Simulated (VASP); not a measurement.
# HgS (Fm-3m) in VASP: notebook

The runs below take HgS through single point, with LDA.

Program: VASP 6.6.1. These are calculated values, not measurements. Logs are shortened: lines on timing, memory, paths and dates and some standing lists are left out, and cuts for length are marked.

**1. The structure**

It takes space group Fm-3m (No. 225, cubic). Conventional cell: a = 5.384 Å, b = 5.384 Å, c = 5.384 Å, α = 90.00°, β = 90.00°, γ = 90.00°. Around Hg (site symmetry m-3m) lie 6 S at 2.69 Å. Around S (site symmetry m-3m) lie 6 Hg at 2.69 Å.

Measurements of this composition are mostly on another form, of space group No. 152.

**2. Single point, LDA**

The input, INCAR:

```
ALGO = Fast
EDIFF = 1E-6
ENCUT = 520
ISIF = 2
ISMEAR = 0
LASPH = T
LCHARG = T
LELF = T
LREAL = F
LVHAR = T
LWAVE = F
NBANDS = 16
NELM = 80
PREC = Accurate
SIGMA = 0.05
```

The input, KPOINTS:

```
k-points
0
Gamma
  6 6 6
```

The input, POSCAR:

```
HgS
1.0
    0.0000000000      2.6918501671      2.6918501671
    2.6918501671      0.0000000000      2.6918501671
    2.6918501671      2.6918501671      0.0000000000
Hg S
1 1
Direct
    0.0000000000      0.0000000000      0.0000000000
    0.5000000000      0.5000000000      0.5000000000
```

Potentials or basis: VASP PAW LDA potentials, release 64 (Hg, S).

Run with:

```
$ cat potpaw_LDA.64/Hg/POTCAR potpaw_LDA.64/S/POTCAR > POTCAR
$ mpirun -np 1 vasp_std > vasp.out
```

OUTCAR:

```text
EDIFF = 1E-6
   ENCUT = 520
   ISIF = 2
   ISMEAR = 0
   LASPH = T
   LREAL = F
   NELM = 80
   PREC = Accurate

 ion  position               nearest neighbor table
   1  0.000  0.000  0.000-   2 2.69   2 2.69   2 2.69   2 2.69   2 2.69   2 2.69
   2  0.500  0.500  0.500-   1 2.69   1 2.69   1 2.69   1 2.69   1 2.69   1 2.69

  LATTYP: Found a face centered cubic cell.
 ALAT       =     5.3837003342

  Lattice vectors:

 A1 = (   0.0000000000,   2.6918501671,   2.6918501671)
 A2 = (   2.6918501671,   0.0000000000,   2.6918501671)
 A3 = (   2.6918501671,   2.6918501671,   0.0000000000)

Analysis of symmetry for initial positions (statically):
=====================================================================
 Subroutine PRICEL returns:
 Original cell was already a primitive cell.

 Routine SETGRP: Setting up the symmetry group for a
 face centered cubic supercell.

 Subroutine GETGRP returns: Found 48 space group operations
 (whereof 48 operations were pure point group operations)
 out of a pool of 48 trial point group operations.

The static configuration has the point symmetry O_h .

Analysis of symmetry for dynamics (positions and initial velocities):
=====================================================================
 Subroutine PRICEL returns:
 Original cell was already a primitive cell.

 Routine SETGRP: Setting up the symmetry group for a
 face centered cubic supercell.

 Subroutine GETGRP returns: Found 48 space group operations
 (whereof 48 operations were pure point group operations)
 out of a pool of 48 trial point group operations.

The dynamic configuration has the point symmetry O_h .

 Subroutine INISYM returns: Found 48 space group operations
 (whereof 48 operations are pure point group operations),
 and found     1 'primitive' translations

----------------------------------------------------------------------------------------

                                     Primitive cell

  volume of cell :      39.0106

  direct lattice vectors                    reciprocal lattice vectors
     0.000000000  2.691850167  2.691850167    -0.185745851  0.185745851  0.185745851
     2.691850167  0.000000000  2.691850167     0.185745851 -0.185745851  0.185745851
     2.691850167  2.691850167  0.000000000     0.185745851  0.185745851 -0.185745851

  length of vectors
     3.806851014  3.806851014  3.806851014     0.321721251  0.321721251  0.321721251

  position of ions in fractional coordinates (direct lattice)
     0.000000000  0.000000000  0.000000000
     0.500000000  0.500000000  0.500000000

  ion indices of the primitive-cell ions
   primitive index   ion index
                 1           1
                 2           2

----------------------------------------------------------------------------------------

 KPOINTS: k-points

Automatic generation of k-mesh.
 Grid dimensions read from file:
 generate k-points for:    6    6    6

 Generating k-lattice:

  Cartesian coordinates                     Fractional coordinates (reciprocal lattice)
    -0.030957642  0.030957642  0.030957642     0.166666667  0.000000000  0.000000000
     0.030957642 -0.030957642  0.030957642     0.000000000  0.166666667  0.000000000
     0.030957642  0.030957642 -0.030957642     0.000000000  0.000000000  0.166666667

  Length of vectors
     0.053620209  0.053620209  0.053620209

  Shift w.r.t. Gamma in fractional coordinates (k-lattice)
     0.000000000  0.000000000  0.000000000

 Subroutine IBZKPT returns following result:
 ===========================================

 Found     16 irreducible k-points:

 Following reciprocal coordinates:
            Coordinates               Weight
  0.000000  0.000000  0.000000      1.000000
  0.166667  0.000000  0.000000      8.000000
  0.333333  0.000000  0.000000      8.000000
  0.500000  0.000000  0.000000      4.000000
  0.166667  0.166667  0.000000      6.000000
  0.333333  0.166667  0.000000     24.000000
[... 8 lines left out ...]
 -0.333333  0.333333  0.166667     24.000000
 -0.333333  0.500000  0.166667     12.000000
   k-points           NKPTS =     16   k-points in BZ     NKDIM =     16   number of bands    NBANDS=     16
   number of dos      NEDOS =    301   number of ions     NIONS =      2
   total plane-waves  NPLWV =  21952
   dimension x,y,z NGX =    28 NGY =   28 NGZ =   28
   dimension x,y,z NGXF=    56 NGYF=   56 NGZF=   56
   ions per type =               1   1
   NGX,Y,Z   is equivalent  to a cutoff of  12.23, 12.23, 12.23 a.u.
   NGXF,Y,Z  is equivalent  to a cutoff of  24.46, 24.46, 24.46 a.u.
 SYSTEM =  unknown system
   PREC   = accura    normal or accurate (medium, high low for compatibility)
   ISTART =      0    job   : 0-new  1-cont  2-samecut
   ICHARG =      2    charge: 1-file 2-atom 10-const
   ISPIN  =      1    spin polarized calculation?
   LNONCOLLINEAR =      F non collinear calculations
   LSORBIT =      F    spin-orbit coupling
   LASPH  =      T    aspherical Exc in radial PAW
   ENCUT  =  520.0 eV  38.22 Ry    6.18 a.u.   7.08  7.08  7.08*2*pi/ulx,y,z
   NELM   =     80;   NELMIN=  2; NELMDL= -5     # of ELM steps
   EDIFF  = 0.1E-05   stopping-criterion for ELM
   LREAL  =      F    real-space projection
   EDIFFG = 0.1E-04   stopping-criterion for IOM
   NSW    =      0    number of steps for IOM
   IBRION =     -1    ionic relax: 0-MD 1-quasi-New 2-CG
   NFREE  =      0    steps in history (QN), initial steepest desc. (CG)
   ISIF   =      2    stress and relaxation
   ISYM   =      2    0-nonsym 1-usesym 2-fastsym
   POTIM  = 0.5000    time-step for ionic-motion
   TEBEG  =    0.0;   TEEND  =   0.0 temperature during run
   PSTRESS=    0.0 pullay stress
   NELECT =      18.0000    total number of electrons
   NUPDOWN=      -1.0000    fix difference up-down
   EMIN   =  10.00;   EMAX   =-10.00  energy-range for DOS
   EFERMI =   0.00;   METHOD = LEGACY
   ISMEAR =     0;   SIGMA  =   0.05  broadening in eV -4-tet -1-fermi 0-gaus
   EFERMI_NEDOS =   21; number of points for ismear=-14 and -15
   IALGO  =     68    algorithm
   IMIX   =      4    mixing-type and parameters
     AMIX     =   0.40;   BMIX     =  1.00
     AMIX_MAG =   1.60;   BMIX_MAG =  1.00
  volume/ion in A,a.u.               =      19.51       131.63
  Fermi-wavevector in a.u.,A,eV,Ry     =   1.265042  2.390582 21.773813  1.600330
  Thomas-Fermi vector in A             =   2.398315
   LORBIT       =      0    0 simple, 1 ext, 2 COOP (PROOUT), +10 PAW based schemes
   GGA     = CA    functional components
   LHFCALC =     F    Hartree Fock is set to
   AEXX    =    0.0000 exact exchange contribution
   IVDW    =     0    specifies the selected vdW correction
   LEPSILON=     F    determine dielectric tensor
   LRPA    =     F    only Hartree local field effects (RPA)
 non-spin polarized calculation
 RMM-DIIS sequential band-by-band and
 Gauss-broadening in eV      SIGMA  =   0.05
  energy-cutoff  :      520.00
  volume of cell :       39.01
 maximum number of plane-waves:      1067
   NGX = 15   NGY = 15   NGZ = 15

 number of electron      17.9999999 magnetization

 Free energy of the ion-electron system (eV)
  ---------------------------------------------------
  ext. energy  EPLUGINS =         0.00000000
  ---------------------------------------------------
  free energy    TOTEN  =        -5.74573133 eV

  energy without entropy =       -5.73926664  energy(sigma->0) =       -5.74249899

 E-fermi :   4.2245     XC(G=0): -11.1778

 val. band max:        4.2094048480   @ k =   0.5000   0.3333   0.0000
 cond. band min:       4.2278998399   @ k =  -0.3333   0.1667   0.0000
 fundamental gap:      0.0184949919
 Fermi energy:         4.2244585339

 k-point     1 :       0.0000    0.0000    0.0000
  band No.  band energies     occupation
      1      -9.8208      2.00000
      2      -2.4757      2.00000
      3      -2.4757      2.00000
      4      -2.4723      2.00000
      5      -2.4723      2.00000
      6      -2.4723      2.00000
[... 8 lines left out ...]
     15      15.5830      0.00000
     16      15.5830      0.00000

 k-point     2 :       0.1667    0.0000    0.0000
  band No.  band energies     occupation
      1      -9.5312      2.00000
      2      -2.6871      2.00000
      3      -2.6871      2.00000
      4      -2.5886      2.00000
      5      -2.3681      2.00000
      6      -2.3681      2.00000
[... 8 lines left out ...]
     15      14.8151      0.00000
     16      14.8151      0.00000

 k-point     3 :       0.3333    0.0000    0.0000
  band No.  band energies     occupation
      1      -8.8152      2.00000
      2      -3.1959      2.00000
      3      -3.0496      2.00000
      4      -3.0496      2.00000
      5      -2.1483      2.00000
      6      -2.1483      2.00000
[... 8 lines left out ...]
     15      15.7451      0.00000
     16      15.7451      0.00000

 k-point     4 :       0.5000    0.0000    0.0000
  band No.  band energies     occupation
      1      -8.3331      2.00000
      2      -3.8022      2.00000
      3      -3.2087      2.00000
      4      -3.2087      2.00000
      5      -2.0327      2.00000
      6      -2.0327      2.00000
[... 8 lines left out ...]
     15      16.5882      0.00000
     16      16.6040      0.00000

 k-point     5 :       0.1667    0.1667    0.0000
  band No.  band energies     occupation
      1      -9.4595      2.00000
      2      -2.9361      2.00000
      3      -2.5620      2.00000
      4      -2.4198      2.00000
      5      -2.3906      2.00000
      6      -2.3906      2.00000
[... 8 lines left out ...]
     15      17.5265      0.00000
     16      17.5664      0.00000

 k-point     6 :       0.3333    0.1667    0.0000
  band No.  band energies     occupation
      1      -8.9555      2.00000
      2      -3.2203      2.00000
      3      -2.7189      2.00000
      4      -2.6911      2.00000
      5      -2.2543      2.00000
      6      -2.1261      2.00000
[... 8 lines left out ...]
     15      17.0869      0.00000
     16      17.1741      0.00000

 k-point     7 :       0.5000    0.1667    0.0000
  band No.  band energies     occupation
      1      -8.4262      2.00000
      2      -3.4173      2.00000
      3      -3.0196      2.00000
      4      -2.9757      2.00000
      5      -2.0716      2.00000
      6      -2.0083      2.00000
[... 8 lines left out ...]
     15      16.9398      0.00000
     16      18.2073      0.00000

 k-point     8 :      -0.3333    0.1667    0.0000
  band No.  band energies     occupation
      1      -8.5283      2.00000
      2      -3.4613      2.00000
      3      -3.1274      2.00000
      4      -2.7945      2.00000
      5      -2.1246      2.00000
      6      -2.0036      2.00000
[... 8 lines left out ...]
     15      16.9085      0.00000
     16      17.5928      0.00000

 k-point     9 :      -0.1667    0.1667    0.0000
  band No.  band energies     occupation
      1      -9.1219      2.00000
      2      -3.0146      2.00000
      3      -2.9694      2.00000
      4      -2.6268      2.00000
      5      -2.3106      2.00000
      6      -2.1561      2.00000
[... 8 lines left out ...]
     15      16.6179      0.00000
     16      16.9542      0.00000

 k-point    10 :       0.3333    0.3333    0.0000
  band No.  band energies     occupation
      1      -8.8377      2.00000
      2      -2.9687      2.00000
      3      -2.7378      2.00000
      4      -2.3064      2.00000
      5      -2.1175      2.00000
      6      -2.1175      2.00000
[... 8 lines left out ...]
     15      18.3785      0.00000
     16      19.6426      0.00000

 k-point    11 :       0.5000    0.3333    0.0000
  band No.  band energies     occupation
      1      -8.5833      2.00000
      2      -2.8173      2.00000
      3      -2.5501      2.00000
      4      -2.4840      2.00000
      5      -1.9493      2.00000
      6      -1.8188      2.00000
[... 8 lines left out ...]
     15      17.8005      0.00000
     16      18.9866      0.00000

 k-point    12 :      -0.3333    0.3333    0.0000
  band No.  band energies     occupation
      1      -8.4153      2.00000
      2      -3.1333      2.00000
      3      -2.9225      2.00000
      4      -2.5286      2.00000
      5      -2.0187      2.00000
      6      -1.8305      2.00000
[... 8 lines left out ...]
     15      15.9565      0.00000
     16      20.0244      0.00000

 k-point    13 :       0.5000    0.5000    0.0000
  band No.  band energies     occupation
      1      -8.6512      2.00000
      2      -2.8241      2.00000
      3      -2.2489      2.00000
      4      -1.8908      2.00000
      5      -1.8908      2.00000
      6      -1.0878      2.00000
[... 8 lines left out ...]
     15      18.3811      0.00000
     16      18.3811      0.00000

 k-point    14 :       0.5000    0.3333    0.1667
  band No.  band energies     occupation
      1      -8.6024      2.00000
      2      -3.1448      2.00000
      3      -2.8699      2.00000
      4      -2.7063      2.00000
      5      -2.0915      2.00000
      6      -1.9387      2.00000
[... 8 lines left out ...]
     15      17.8400      0.00000
     16      19.3377      0.00000

 k-point    15 :      -0.3333    0.3333    0.1667
  band No.  band energies     occupation
      1      -8.4153      2.00000
      2      -3.1490      2.00000
      3      -2.7855      2.00000
      4      -2.6876      2.00000
      5      -1.9799      2.00000
      6      -1.7959      2.00000
[... 8 lines left out ...]
     15      16.9067      0.00000
     16      18.7434      0.00000

 k-point    16 :      -0.3333    0.5000    0.1667
  band No.  band energies     occupation
      1      -8.4972      2.00000
      2      -2.7899      2.00000
      3      -2.7437      2.00000
      4      -2.3885      2.00000
      5      -1.8906      2.00000
      6      -1.2872      2.00000
[... 8 lines left out ...]
     15      17.7604      0.00000
     16      18.3380      0.00000

------------------------ aborting loop because EDIFF is reached ----------------------------------------

  FORCE on cell =-STRESS in cart. coord.  units (eV):
  Direction    XX          YY          ZZ          XY          YZ          ZX
  --------------------------------------------------------------------------------------
  -------------------------------------------------------------------------------------
  Total        0.3941454      0.3941454      0.3941454     -0.0000000     -0.0000000      0.0000000
  in kB       16.1876705     16.1876705     16.1876705     -0.0000000     -0.0000000      0.0000000
  external PRESSURE =      16.1876705 kB  Pullay stress =       0.0000000 kB

 VOLUME and BASIS-vectors are now :
 -----------------------------------------------------------------------------
  energy-cutoff  :      520.00
  volume of cell :       39.01
      direct lattice vectors                 reciprocal lattice vectors
     0.000000000  2.691850167  2.691850167    -0.185745851  0.185745851  0.185745851
     2.691850167  0.000000000  2.691850167     0.185745851 -0.185745851  0.185745851
     2.691850167  2.691850167  0.000000000     0.185745851  0.185745851 -0.185745851

 POSITION                                       TOTAL-FORCE (eV/Angst)
 -----------------------------------------------------------------------------------
      0.00000      0.00000      0.00000         0.000000      0.000000      0.000000
      2.69185      2.69185      2.69185         0.000000      0.000000     -0.000000
 -----------------------------------------------------------------------------------
    total drift:                                0.000000      0.000000      0.000000

  FREE ENERGIE OF THE ION-ELECTRON SYSTEM (eV)
  ---------------------------------------------------
  free  energy   TOTEN  =        -5.7457313311 eV

  energy  without entropy=       -5.7392666411  energy(sigma->0) =       -5.74249899
```

Run time: 15 s. Hardware: 1 thread of Intel Xeon Platinum 8175M at 2.50GHz (Skylake/Cascade Lake), shared host; peak memory 0.14 GiB.

Results:

```
Free energy            : -5.7457 eV
Pressure               : 1.6 GPa
Band gap on the k mesh : none (metal or under the smearing width)
```

Spin-orbit coupling is left out, which matters for the levels of Hg.

(Continued in part 2 of 2.)
